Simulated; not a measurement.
**TiGe2: one candidate of a structure search**

Where does this trial cell of TiGe2 go when cell and atoms are let free?

Program: an electronic-structure code. Level of theory: DFT PBE, scalar-relativistic, plane waves, PAW. These are calculated values, not measurements.

## Step 1: The starting structure

It takes space group P4/mmm (No. 123, tetragonal). The conventional cell has a = 3.442 Å, b = 3.442 Å, c = 4.572 Å, α = 90.00°, β = 90.00°, γ = 90.00°. Ti (site symmetry 4/mmm) has 8 Ge at 2.73 Å in its first shell of neighbours. Around Ge (site symmetry 4mm) lie 1 Ge at 2.09 Å.

Structure file:

```xyz
3
Lattice="3.4420 0.0000 0.0000 0.0000 3.4420 0.0000 0.0000 0.0000 4.5719" Properties=species:S:1:pos:R:3 pbc="T T T"
Ti    1.7210    1.7210    2.2860
Ge    0.0000    0.0000    3.5286
Ge    0.0000    0.0000    1.0434
```

A structure generator made this guess: random cell by space group and Wyckoff sites (P4/mmm, No. 123). The dimensions are guesses.

## Step 2: Probe: one point on a coarse mesh

input.yaml reads:

```yaml
crystal:
  lattice:
    - [3.44197749, 0.0, 0.0]
    - [0.0, 3.44197749, 0.0]
    - [0.0, 0.0, 4.57194089]
  atoms:
    - { symbol: Ti, position: [0.5, 0.5, 0.5] }
    - { symbol: Ge, position: [0.0, 0.0, 0.77178509] }
    - { symbol: Ge, position: [0.0, 0.0, 0.22821491] }
basis:
  ecutwfc: 420
kpoints:
  mp_grid: { grid: [6, 6, 4] }
hamiltonian:
  xc: pbe
scf:
  occupations: { method: gaussian, width: 0.1 }
  lower_state_search: "off"
output:
  forces: true
  stress: true
  eigenvalues: true
```

Launch:

```console
> dft run input.yaml --threads 1 --pin off --max-ram 2560MiB --backend cpu --events-out ev --progress --plain --runs-dir out
```

The program printed, cut to the lines that bear on the results:

```text
Warning: RAYON_NUM_THREADS=1 ignored (pool sized by the plan → 1); use --threads N
[...]
Pseudopotentials: kind: paw
Pseudopotential: Ti, paw, valence charge 12, recommended cutoff 420 eV (normal), Ti.paw
Pseudopotential: Ge, paw, valence charge 14, recommended cutoff 420 eV (normal), Ge.paw
Functional definition: PBE
[...]
Crystal: 3 atoms, lattice volume = 54.165 Å³
Basis set: ecut = 420 eV, 1051 PW (Γ), exchange–correlation on 48×48×64 points (8 copies of the dense FFT grid, shifted against one another)
Bands: 24, of which v1, the nominal top of the filled ones, is band 20 counted from 1 (19 counted from 0)
Symmetry: 16 space group operations
Space group: P4/mmm (ITA 123), of the structure as read, at distance tolerance 3.8e-5 Å
k-points: 30 of 144
[...]
SCF iter   1: F=—  HF=-11088.903189 eV  |F-HF|=—  |Δ(HF+E_count)|=         —  Δρ=4.30e-3  dr2=6.76e-3  ethr=1.77e-3  ⟨swp⟩=5.2  Hψ=2777  notcnv=0
[...]
SCF iter   6: F=-11088.903334 eV  HF=-11088.903334 eV  |F-HF|=1.82e-8  |Δ(HF+E_count)|=   2.69e-7  Δρ=9.66e-6  dr2=3.90e-8  ethr=2.50e-10  ⟨swp⟩=3.0  Hψ=3046  notcnv=0
[...]
SCF converged after 6 iterations
Free energy (F): -11088.903334 eV
[...]
E sigma→0 (E₀):  -11088.898165 eV
Entropy (-TS):   -0.010338 eV (-3.446 meV/atom)
Fermi energy:    11.872176 eV
[...]
--- Forces (eV/Å), atoms counted from 1 ---
  atom   1  Ti     0.00000000    -0.00000000    -0.00000000
  atom   2  Ge    -0.00000000     0.00000000    -4.49412711
  atom   3  Ge     0.00000000     0.00000000     4.49412711
[...]
--- Stress (GPa, compression-positive) ---
       -3.765115       0.000000      -0.000000
        0.000000      -3.765115      -0.000000
       -0.000000      -0.000000      40.271092
  P = ⅓ Tr σ = 10.9136 GPa (109.136 kbar)
--- Band table (eV; the first three rows and the last of 30) ---
  k-point 0: bands = ["-45.2421", "-21.6720", "-21.4159", "-21.4159", "-13.2083", "-12.8145", "-12.8145", "-12.5840", "-12.5739", "-12.5223", "-12.5192", "-12.4178", "-12.4178", "-12.2594", "-0.6453", "6.2549", "6.7301", "10.9012", "11.9768", "11.9768", "12.2190", "12.2190", "12.7747", "13.0670"]
[...]
```

It took 2 s on 1 thread of Arm Neoverse V2, shared host; peak memory 0.33 GiB.

The probe gives pressure 10.9 GPa, largest force 4.49 eV/Å, gap on this mesh none (metal). A guess like this is first relaxed loosely on the coarse mesh.

## Step 3: A loose first relaxation

input.yaml, as its differences from that of step 2:

```diff
@@ -22 +22,6 @@
   eigenvalues: true
+relax:
+  adjacent_minimum: "off"
+  f_tol: 0.04
+  max_steps: 70
+  cell: { stress_tol: 0.4 }
```

Launch:

```console
> dft run input.yaml --threads 1 --pin off --max-ram 2560MiB --backend cpu --events-out ev --progress --plain --runs-dir out
```

The program printed:

```text
Warning: RAYON_NUM_THREADS=1 ignored (pool sized by the plan → 1); use --threads N
Engine: dft, aarch64-unknown-linux-gnu
[... 4 set-up lines as earlier in the session ...]
  parameter kappa = 0.804
  parameter beta = 0.06672455060314922
  exchange = pbe_x(kappa = kappa, mu = beta*pi^2/3)
  correlation = pbe_c(beta = beta)
Crystal: 3 atoms, lattice volume = 54.165 Å³
Basis set: ecut = 420 eV, 1051 PW (Γ), exchange–correlation on 48×48×64 points (8 copies of the dense FFT grid, shifted against one another)
Bands: 24, of which v1, the nominal top of the filled ones, is band 20 counted from 1 (19 counted from 0)
[... 2 set-up lines as earlier in the session ...]
k-points: 30 of 144
Non-local potential: Ti, projectors of the file, l = 0: 3, l = 1: 2, l = 2: 3, l = 3: 1
Non-local potential: Ge, projectors of the file, l = 0: 2, l = 1: 2, l = 2: 3, l = 3: 1
PAW form: soft (Blöchl's): semilocal exchange-correlation on the pseudo side does not see the compensation charge
PAW one-centre angular grid: Ti, 590 points (default); XC on 64 Gauss nodes
PAW one-centre angular grid: Ge, 590 points (default); XC on 64 Gauss nodes
Initial density: superposition of atomic densities (neutral atoms: chi_scale 0, normalization atom), corrected by the library's trained network
Initial wavefunctions: pseudopotential atomic-orbital guess
Functional: x = pbe(κ = 0.804, μ = 0.2195149727645171), c = pbe(β = 0.06672455060314922)
SCF iter   1: F=—  HF=-11088.903189 eV  |F-HF|=—  |Δ(HF+E_count)|=         —  Δρ=4.30e-3  dr2=6.76e-3  ethr=1.77e-3  ⟨swp⟩=5.2  Hψ=2777  notcnv=0
preconditioner: auto → Resta (q_TF=auto, 2.594 Å⁻¹)  ε∞=3.4  [insulator: Δε(μ)=0.126 eV  Ē_g=18.541 eV  σ=0.100 eV  W_gap=0.53  n_scr=18 (ndim 8)  ℏωp=28.5 eV  f_vac=0.003  D(μ)=2.04/eV (n_scr^D=18)  ε∞_Penn≈3.4]
SCF iter   2: F=—  HF=-11088.903196 eV  |F-HF|=—  |Δ(HF+E_count)|=   7.35e-6  Δρ=2.42e-3  dr2=1.94e-3  ethr=1.69e-5  ⟨swp⟩=1.7  Hψ=1063  notcnv=0
SCF iter   3: F=—  HF=-11088.903332 eV  |F-HF|=—  |Δ(HF+E_count)|=   1.36e-4  Δρ=3.22e-4  dr2=3.96e-5  ethr=4.86e-6  ⟨swp⟩=2.0  Hψ=869  notcnv=0
SCF iter   4: F=—  HF=-11088.903337 eV  |F-HF|=—  |Δ(HF+E_count)|=   4.68e-6  Δρ=1.18e-4  dr2=5.41e-6  ethr=9.90e-8  ⟨swp⟩=2.0  Hψ=1263  notcnv=0
SCF iter   5: F=—  HF=-11088.903334 eV  |F-HF|=—  |Δ(HF+E_count)|=   3.47e-6  Δρ=4.22e-5  dr2=7.79e-7  ethr=1.35e-8  ⟨swp⟩=2.0  Hψ=1193  notcnv=0
SCF iter   6: F=-11088.903334 eV  HF=-11088.903334 eV  |F-HF|=1.82e-8  |Δ(HF+E_count)|=   2.69e-7  Δρ=9.66e-6  dr2=3.89e-8  ethr=2.50e-10  ⟨swp⟩=3.0  Hψ=3048  notcnv=0
SCF 1 converged in 6 iterations: F = -11088.903334 eV  dr2 = 3.89e-8
relax step   1: F+E_penalty+E_count = -11088.90333390 eV  Δ(F+E_penalty+E_count) = +0.000e0 eV  max|allowed force component| = 4.494e0 eV/Å  Δτ_max = 0.0000 Å  P = +10.914 GPa  Ω = 54.165 Å³  (6 SCF iters, dr2 threshold 1.00e-7 eV, accepted)
Crystal: 3 atoms, lattice volume = 55.723 Å³
Basis set: ecut = 420 eV, 1061 PW (Γ), exchange–correlation on 48×48×64 points (8 copies of the dense FFT grid, shifted against one another)
Initial density: handed on by an earlier stage of this run
Initial wavefunctions: those handed on with the density
iter 1 solved again at ethr=7.15e-5 eV; its pass at ethr=3.10e-3 eV (dr2=2.86e-2 eV) is discarded
SCF iter   1: F=—  HF=-11089.656386 eV  |F-HF|=—  |Δ(HF+E_count)|=         —  Δρ=7.04e-3  dr2=2.94e-2  ethr=7.15e-5  ⟨swp⟩=1.0  Hψ=3596  notcnv=0
preconditioner: auto → LDOS  [metal: Δε(μ)=0.071 eV  Ē_g=18.369 eV  σ=0.100 eV  W_gap=0.38  n_scr=14 (ndim 8)  ℏωp=28.1 eV  f_vac=0.012  D(μ)=1.93/eV (n_scr^D=14)  β→1.0]
SCF iter   2: F=—  HF=-11089.653298 eV  |F-HF|=—  |Δ(HF+E_count)|=   3.09e-3  Δρ=3.02e-3  dr2=9.55e-3  ethr=7.15e-5  ⟨swp⟩=2.0  Hψ=1314  notcnv=0
SCF iter   3: F=—  HF=-11089.650891 eV  |F-HF|=—  |Δ(HF+E_count)|=   2.41e-3  Δρ=7.55e-4  dr2=4.99e-4  ethr=2.39e-5  ⟨swp⟩=2.0  Hψ=1255  notcnv=0
SCF iter   4: F=—  HF=-11089.650781 eV  |F-HF|=—  |Δ(HF+E_count)|=   1.10e-4  Δρ=1.67e-4  dr2=1.42e-5  ethr=1.25e-6  ⟨swp⟩=2.7  Hψ=1221  notcnv=0
SCF iter   5: F=—  HF=-11089.650844 eV  |F-HF|=—  |Δ(HF+E_count)|=   6.30e-5  Δρ=4.89e-5  dr2=1.30e-6  ethr=3.56e-8  ⟨swp⟩=2.0  Hψ=1202  notcnv=0
SCF iter   6: F=-11089.650843 eV  HF=-11089.650843 eV  |F-HF|=1.35e-9  |Δ(HF+E_count)|=   4.84e-7  Δρ=8.83e-6  dr2=3.99e-8  ethr=7.50e-10  ⟨swp⟩=5.1  Hψ=3100  notcnv=0
SCF 2 converged in 6 iterations: F = -11089.650843 eV  dr2 = 3.99e-8
relax step   2: F+E_penalty+E_count = -11089.65084346 eV  Δ(F+E_penalty+E_count) = -7.475e-1 eV  max|allowed force component| = 7.806e-1 eV/Å  Δτ_max = 0.0557 Å  P = +4.588 GPa  Ω = 55.723 Å³  energy of the carried Pulay correction = -2.916e-4 eV  (6 SCF iters, dr2 threshold 3.00e-7 eV, accepted)
Crystal: 3 atoms, lattice volume = 55.848 Å³
Basis set: ecut = 420 eV, 1105 PW (Γ), exchange–correlation on 48×48×64 points (8 copies of the dense FFT grid, shifted against one another)
iter 1 solved again at ethr=3.59e-5 eV; its pass at ethr=3.10e-3 eV (dr2=1.44e-2 eV) is discarded
SCF iter   1: F=—  HF=-11089.912406 eV  |F-HF|=—  |Δ(HF+E_count)|=         —  Δρ=4.40e-3  dr2=1.47e-2  ethr=3.59e-5  ⟨swp⟩=2.0  Hψ=3862  notcnv=0
preconditioner: auto → LDOS  [metal: Δε(μ)=0.024 eV  Ē_g=18.381 eV  σ=0.100 eV  W_gap=0.13  n_scr=16 (ndim 8)  ℏωp=28.1 eV  f_vac=0.017  D(μ)=3.01/eV (n_scr^D=28)  β→1.0]
SCF iter   2: F=—  HF=-11089.912623 eV  |F-HF|=—  |Δ(HF+E_count)|=   2.17e-4  Δρ=1.68e-3  dr2=1.71e-3  ethr=3.59e-5  ⟨swp⟩=2.0  Hψ=884  notcnv=0
SCF iter   3: F=—  HF=-11089.912492 eV  |F-HF|=—  |Δ(HF+E_count)|=   1.31e-4  Δρ=6.83e-4  dr2=6.40e-4  ethr=4.27e-6  ⟨swp⟩=2.4  Hψ=1279  notcnv=0
SCF iter   4: F=—  HF=-11089.912380 eV  |F-HF|=—  |Δ(HF+E_count)|=   1.12e-4  Δρ=1.43e-4  dr2=1.42e-5  ethr=1.60e-6  ⟨swp⟩=2.3  Hψ=1004  notcnv=0
SCF iter   5: F=—  HF=-11089.912457 eV  |F-HF|=—  |Δ(HF+E_count)|=   7.65e-5  Δρ=4.38e-5  dr2=6.62e-7  ethr=3.54e-8  ⟨swp⟩=3.0  Hψ=1363  notcnv=0
SCF iter   6: F=-11089.912456 eV  HF=-11089.912456 eV  |F-HF|=4.04e-8  |Δ(HF+E_count)|=   1.51e-8  Δρ=1.22e-5  dr2=6.06e-8  ethr=7.50e-10  ⟨swp⟩=5.4  Hψ=3190  notcnv=0
SCF 3 converged in 6 iterations: F = -11089.912456 eV  dr2 = 6.06e-8
relax step   3: F+E_penalty+E_count = -11089.91245645 eV  Δ(F+E_penalty+E_count) = -2.616e-1 eV  max|allowed force component| = 1.905e-1 eV/Å  Δτ_max = 0.0005 Å  P = +3.005 GPa  Ω = 55.848 Å³  energy of the carried Pulay correction = -3.147e-4 eV  (6 SCF iters, dr2 threshold 3.00e-7 eV, accepted)
[... from here on, the SCF cycles and remarks between the steps are left out ...]
relax step   4: F+E_penalty+E_count = -11090.04009603 eV  Δ(F+E_penalty+E_count) = -1.276e-1 eV  max|allowed force component| = 1.975e-2 eV/Å  Δτ_max = 0.0082 Å  P = +0.489 GPa  Ω = 56.532 Å³  energy of the carried Pulay correction = -4.398e-4 eV  (6 SCF iters, dr2 threshold 3.00e-7 eV, accepted)
relax step   5: F+E_penalty+E_count = -11090.05919908 eV  Δ(F+E_penalty+E_count) = -1.910e-2 eV  max|allowed force component| = 1.977e-1 eV/Å  Δτ_max = 0.0069 Å  P = +0.712 GPa  Ω = 55.968 Å³  energy of the carried Pulay correction = -3.368e-4 eV  (6 SCF iters, dr2 threshold 3.00e-7 eV, accepted)
relax step   6: F+E_penalty+E_count = -11090.08205187 eV  Δ(F+E_penalty+E_count) = -2.285e-2 eV  max|allowed force component| = 3.368e-1 eV/Å  Δτ_max = 0.0236 Å  P = +0.289 GPa  Ω = 55.562 Å³  energy of the carried Pulay correction = -2.619e-4 eV  (6 SCF iters, dr2 threshold 3.00e-7 eV, accepted)
relax step   7: F+E_penalty+E_count = -11090.16380832 eV  Δ(F+E_penalty+E_count) = -8.176e-2 eV  max|allowed force component| = 4.975e-1 eV/Å  Δτ_max = 0.0386 Å  P = -1.572 GPa  Ω = 54.833 Å³  energy of the carried Pulay correction = -1.261e-4 eV  (7 SCF iters, dr2 threshold 3.00e-7 eV, accepted)
relax step   8: F+E_penalty+E_count = -11090.26727065 eV  Δ(F+E_penalty+E_count) = -1.035e-1 eV  max|allowed force component| = 1.987e-1 eV/Å  Δτ_max = 0.0780 Å  P = -2.032 GPa  Ω = 52.105 Å³  energy of the carried Pulay correction = +3.985e-4 eV  (8 SCF iters, dr2 threshold 3.00e-7 eV, accepted)
relax step   9: F+E_penalty+E_count = -11090.20628712 eV  Δ(F+E_penalty+E_count) = +6.098e-2 eV  max|allowed force component| = 1.780e-2 eV/Å  Δτ_max = 0.0139 Å  P = -3.643 GPa  Ω = 50.717 Å³  energy of the carried Pulay correction = +6.761e-4 eV  (6 SCF iters, dr2 threshold 3.00e-7 eV, rejected (line search))
relax step  10: F+E_penalty+E_count = -11090.27792561 eV  Δ(F+E_penalty+E_count) = -1.065e-2 eV  max|allowed force component| = 1.185e-2 eV/Å  Δτ_max = 0.0000 Å  P = +0.183 GPa  Ω = 50.796 Å³  energy of the carried Pulay correction = +6.601e-4 eV  (7 SCF iters, accepted)
relax step  11: F+E_penalty+E_count = -11090.43263024 eV  Δ(F+E_penalty+E_count) = -1.547e-1 eV  max|allowed force component| = 1.854e-2 eV/Å  Δτ_max = 0.0000 Å  P = +3.924 GPa  Ω = 50.796 Å³  stress off target by 1.04e1 GPa  SCF on the basis re-selected at this cell (its energy is not comparable with the rows above)  (8 SCF iters)
relax step  12: F+E_penalty+E_count = -11090.48151922 eV  Δ(F+E_penalty+E_count) = -4.889e-2 eV  max|allowed force component| = 4.855e-3 eV/Å  Δτ_max = 0.0060 Å  P = +2.401 GPa  Ω = 51.108 Å³  energy of the carried Pulay correction = -5.561e-5 eV  (7 SCF iters, dr2 threshold 3.00e-7 eV, accepted)
relax step  13: F+E_penalty+E_count = -11090.51095938 eV  Δ(F+E_penalty+E_count) = -2.944e-2 eV  max|allowed force component| = 5.674e-3 eV/Å  Δτ_max = 0.0067 Å  P = -0.151 GPa  Ω = 51.941 Å³  energy of the carried Pulay correction = -2.115e-4 eV  (6 SCF iters, dr2 threshold 3.00e-7 eV, accepted)
Basis set: ecut = 420 eV, 1017 PW (Γ), exchange–correlation on 40×40×90 points (8 copies of the dense FFT grid, shifted against one another)
iter 1 solved again at ethr=6.70e-8 eV; its pass at ethr=3.10e-3 eV (dr2=2.68e-5 eV) is discarded
SCF iter   1: F=—  HF=-11090.507216 eV  |F-HF|=—  |Δ(HF+E_count)|=         —  Δρ=1.35e-3  dr2=2.14e-5  ethr=6.70e-8  ⟨swp⟩=3.0  Hψ=4402  notcnv=0
preconditioner: auto → none  [insulator: Δε(μ)=0.135 eV  Ē_g=18.847 eV  σ=0.100 eV  W_gap=0.65  n_scr=16 (ndim 8)  ℏωp=29.1 eV  f_vac=0.003  D(μ)=1.73/eV (n_scr^D=16)  ε∞_Penn≈3.4]
SCF iter   2: F=—  HF=-11090.510304 eV  |F-HF|=—  |Δ(HF+E_count)|=   3.09e-3  Δρ=6.74e-4  dr2=5.92e-6  ethr=5.36e-8  ⟨swp⟩=2.0  Hψ=858  notcnv=0
SCF iter   3: F=—  HF=-11090.511267 eV  |F-HF|=—  |Δ(HF+E_count)|=   9.62e-4  Δρ=8.78e-5  dr2=3.40e-6  ethr=1.48e-8  ⟨swp⟩=2.0  Hψ=892  notcnv=0
SCF iter   4: F=—  HF=-11090.511277 eV  |F-HF|=—  |Δ(HF+E_count)|=   1.01e-5  Δρ=1.03e-5  dr2=1.83e-8  ethr=8.51e-9  ⟨swp⟩=2.0  Hψ=867  notcnv=0
SCF iter   5: F=—  HF=-11090.511277 eV  |F-HF|=—  |Δ(HF+E_count)|=   1.64e-7  Δρ=1.74e-6  dr2=3.72e-9  ethr=4.59e-11  ⟨swp⟩=2.0  Hψ=1315  notcnv=0
SCF iter   6: F=-11090.511277 eV  HF=-11090.511277 eV  |F-HF|=4.55e-11  |Δ(HF+E_count)|=  2.26e-10  Δρ=4.39e-7  dr2=8.67e-11  ethr=4.80e-12  ⟨swp⟩=3.9  Hψ=2126  notcnv=0
SCF 14 converged in 6 iterations: F = -11090.511277 eV  dr2 = 8.67e-11
relax step  14: F+E_penalty+E_count = -11090.51127694 eV  Δ(F+E_penalty+E_count) = -3.176e-4 eV  max|allowed force component| = 6.143e-3 eV/Å  Δτ_max = 0.0000 Å  P = -0.138 GPa  Ω = 51.941 Å³  stress off target by 3.54e-1 GPa  SCF on the basis re-selected at this cell (its energy is not comparable with the rows above)  (6 SCF iters)
basis re-selected at this cell: Δ(F+E_penalty+E_count) = -3.176e-4 eV, ΔP = +0.013 GPa vs the last step (what re-selecting the basis moved, of the pressure what is left beyond the Pulay correction that the steps carried, after the strain that the cell walked since its last selection, with what the two solves' SCF thresholds leave and, on support functions, any second-order correction that the steps lacked; it is no measure of the basis error at this ecutwfc). The dense FFT grid was sized anew with the basis: this SCF ran on 20×20×45 points, the steps before it on 20×20×40, so part of this shift can come from that change (see relax.cell in the input reference). This SCF's stress stands 3.54e-1 GPa from its target on what of the cell is left free (relax.cell.stress_tol is 4.00e-1 GPa) and its largest allowed force component is 6.14e-3 eV/Å (relax.f_tol is 4.00e-2 eV/Å): within both
SCF converged after 6 iterations
Free energy (F): -11090.511277 eV
Harris-Foulkes:  -11090.511277 eV  (|F-HF|=4.55e-11)
Internal energy: -11090.502614 eV  (E = F + TS)
E sigma→0 (E₀):  -11090.506946 eV
Entropy (-TS):   -0.008663 eV (-2.888 meV/atom)
Fermi energy:    12.724379 eV
--- Per-component energies (eV) ---
  E_band       = -350.862457
  E_kinetic    = 497.493196
  E_local      = -5108.432049  (includes V_loc(G=0)·N_el)
  E_nonlocal   = 844.707143
  E_hartree    = 2232.082685
  E_xc         = -249.998392
  E_vxc        = -253.111660  (∫ρ·V_xc dr)
  E_paw        = -5086.942758  (= ΣΔE_a)
  E_vpaw       = -795.684860  (= ΣTr[D̂ρ^β])
  E_aug_tail   = 0.000741  (compensation charges beyond the density's cutoff)
  E_ewald      = -4219.413181
  E_smearing   = -0.008663  (= −TS)
  E_closure    = 0.000000  (closes the sum)
  Σ components = -11090.511277   (vs F -11090.511277, Δ=0.00e0)
--- Forces (eV/Å), atoms counted from 1 ---
  atom   1  Ti    -0.00000000     0.00000000     0.00000000
  atom   2  Ge     0.00000000    -0.00000000     0.00614278
  atom   3  Ge     0.00000000     0.00000000    -0.00614278
  max |Σ_I F_I| component: 3.16e-30 eV/Å
--- Stress (GPa, compression-positive) ---
       -0.353554      -0.000000       0.000000
       -0.000000      -0.353554       0.000000
        0.000000       0.000000       0.292744
  P = ⅓ Tr σ = -0.1381 GPa (-1.381 kbar)
--- Band table (eV; the first three rows and the last of 30) ---
  k-point 0: bands = ["-44.0349", "-20.4177", "-20.1141", "-20.1141", "-12.0555", "-12.0486", "-12.0353", "-11.9438", "-11.9438", "-11.9231", "-11.9158", "-11.8760", "-11.8760", "-11.8595", "0.2437", "3.1896", "6.5791", "11.6321", "12.5639", "13.8999", "13.8999", "15.4521", "16.2949", "17.0286"]
  k-point 1: bands = ["-44.0349", "-20.4178", "-20.1141", "-20.1141", "-12.0513", "-12.0483", "-12.0357", "-11.9446", "-11.9446", "-11.9230", "-11.9159", "-11.8752", "-11.8752", "-11.8637", "0.4506", "2.5222", "7.6753", "11.6341", "11.7967", "13.8283", "13.8283", "15.4522", "15.6322", "17.4669"]
  k-point 2: bands = ["-44.0349", "-20.4178", "-20.1140", "-20.1140", "-12.0479", "-12.0468", "-12.0360", "-11.9453", "-11.9453", "-11.9228", "-11.9161", "-11.8744", "-11.8744", "-11.8682", "0.7915", "1.8509", "9.6466", "9.9521", "11.6362", "13.7633", "13.7633", "15.2673", "15.4522", "18.5041"]
  k-point 29: bands = ["-43.9501", "-20.4428", "-20.4428", "-20.3217", "-12.0030", "-11.9977", "-11.9899", "-11.9899", "-11.9894", "-11.9046", "-11.9046", "-11.8667", "-11.8609", "-11.7961", "6.4178", "6.7706", "8.8819", "8.8819", "11.0240", "11.0240", "13.3115", "13.8055", "14.0776", "14.4341"]
--- Relaxed structure (12 steps of the walk, 11 accepted, 2 SCFs on fresh bases) ---
  F+E_penalty+E_count = -11090.51127694 eV   max|allowed force component| = 6.143e-3 eV/Å   (the final SCF, on the basis selected at the relaxed cell)
  cell:  # Å, volume = 51.9406 Å³
    - [2.907492842409446, 2.8689585075291847e-33, -9.241986435816204e-33]
    - [4.161084858248436e-34, 2.907492842409446, 3.4876461246108606e-33]
    - [-9.017933564142736e-33, 4.63260203568572e-33, 6.144255778570491]
  atoms:
    - { symbol: Ti, position: [0.5, 0.5, 0.5000000000000001] }
    - { symbol: Ge, position: [-2.607555180004015e-34, 1.9627673779603536e-34, 0.7962277693534823] }
    - { symbol: Ge, position: [-1.2679301807221084e-33, 1.962767377960351e-34, 0.20377223064651773] }
```

It took 34 s on 1 thread of Arm Neoverse V2, shared host; peak memory 0.35 GiB.

Relaxation path:

```
step  E - E(step 1) (eV/cell)  largest force component (eV/Å)  pressure (GPa)  volume (Å³)
   1                   0.0000                          4.4941           10.91        54.16
   2                  -0.7475                          0.7806            4.59        55.72
   3                  -1.0091                          0.1905            3.00        55.85
   4                  -1.1368                          0.0198            0.49        56.53
   5                  -1.1559                          0.1977            0.71        55.97
   6                  -1.1787                          0.3368            0.29        55.56
   7                  -1.2605                          0.4975           -1.57        54.83
   8                  -1.3639                          0.1987           -2.03        52.11
   9                  -1.3030                          0.0178           -3.64        50.72
  10                  -1.3746                          0.0119            0.18        50.80
  11                  -1.5293                          0.0185            3.92        50.80
  12                  -1.5782                          0.0049            2.40        51.11
  13                  -1.6076                          0.0057           -0.15        51.94
  14                  -1.6079                          0.0061           -0.14        51.94
```

Step 1 is the start. Steps 11, 14 each repeat the geometry before them on a plane-wave basis chosen anew, so the energy can jump there without any move. Step 9 was tried and not accepted.

|  | before | after | change |
| --- | --- | --- | --- |
| a (Å) | 3.442 | 2.907 | -15.5 % |
| b (Å) | 3.442 | 2.907 | -15.5 % |
| c (Å) | 4.572 | 6.144 | +34.4 % |
| volume (Å³/atom) | 18.05 | 17.31 | -4.1 % |
| shortest distance (Å) | 2.087 | 2.504 | +20.0 % |
| space group (0.01 Å) | P4/mmm | P4/mmm | same |

Forces and stress were held to the start's 16 operations: a distortion of lower symmetry was not tested.

(Part 1 of 2 ends here.)
